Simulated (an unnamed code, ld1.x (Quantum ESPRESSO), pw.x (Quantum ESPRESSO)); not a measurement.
**V: does the ultrasoft potential hold in the solid?**

vanadium (V), ultrasoft, made with ld1.x (Quantum ESPRESSO) 7.5 (PBE, scalar-relativistic). Core [Ne], reference 3s2 3p6 3d3 4s2 4p0. Waves: 3s (bound): rcut 1.30, rcutus 1.60 bohr; 4s (bound): rcut 1.30, rcutus 1.60 bohr; 3p (bound): rcut 1.45, rcutus 1.70 bohr; 4p (bound, empty): rcut 1.45, rcutus 1.70 bohr; 3d (bound): rcut 1.25, rcutus 1.65 bohr; 3d channel at 2.6 Ry: rcut 1.25, rcutus 1.65 bohr. Local part: all-electron potential smoothed inside 1.35 bohr (lloc = -1). Core correction: none. Augmentation charge: PSQ, inside the norm-conserving radii.

Crystal test: fcc V in pw.x 7.5, no spin, 15³ k-points, Fermi–Dirac smearing 0.01 Ry, cutoffs 75/600 Ry. The lattice is a test structure that the element need not adopt, and mesh and smearing are coarse.

pw.x input:

```
&control
  calculation='scf', prefix='x', pseudo_dir='./', outdir='./tmp', tstress=.true., disk_io='low'
/
&system
  ibrav=0, nat=1, ntyp=1, ecutwfc=75, ecutrho=600, nbnd=14,
  occupations='smearing', smearing='fd', degauss=0.01
/
&electrons
  conv_thr=1e-09, mixing_beta=0.4, electron_maxstep=70
/
ATOMIC_SPECIES
V 1.0 V.UPF
CELL_PARAMETERS angstrom
  0.00000000 1.91151821 1.91151821
  1.91151821 0.00000000 1.91151821
  1.91151821 1.91151821 0.00000000
ATOMIC_POSITIONS crystal
V 0.0000 0.0000 0.0000
K_POINTS automatic
15 15 15 0 0 0
```

```bash
pw.x < V.scf.in > V.scf.out
```

Q: How does the run end?

A: Failed (cdiaghg: S matrix not positive definite). The atomic test gives a lowest overlap eigenvalue of -6.43 in the p channel. The ghost test of this file was not conclusive. Its overlap operator is not positive definite. The log shows:

```
Message from routine setup:
     using ibrav=0 with symmetry is DISCOURAGED, use correct ibrav instead
     lattice parameter (alat)  =       5.1085  a.u.
     unit-cell volume          =      94.2675 (a.u.)^3
     number of electrons       =        13.00
     number of Kohn-Sham states=           14
     kinetic-energy cutoff     =      75.0000  Ry
     charge density cutoff     =     600.0000  Ry
     scf convergence threshold =      1.0E-09
     Exchange-correlation= PBE
     number of k points=   120  Fermi-Dirac smearing, width (Ry)=  0.0100
     Error in routine cdiaghg (25):
     S matrix not positive definite
```
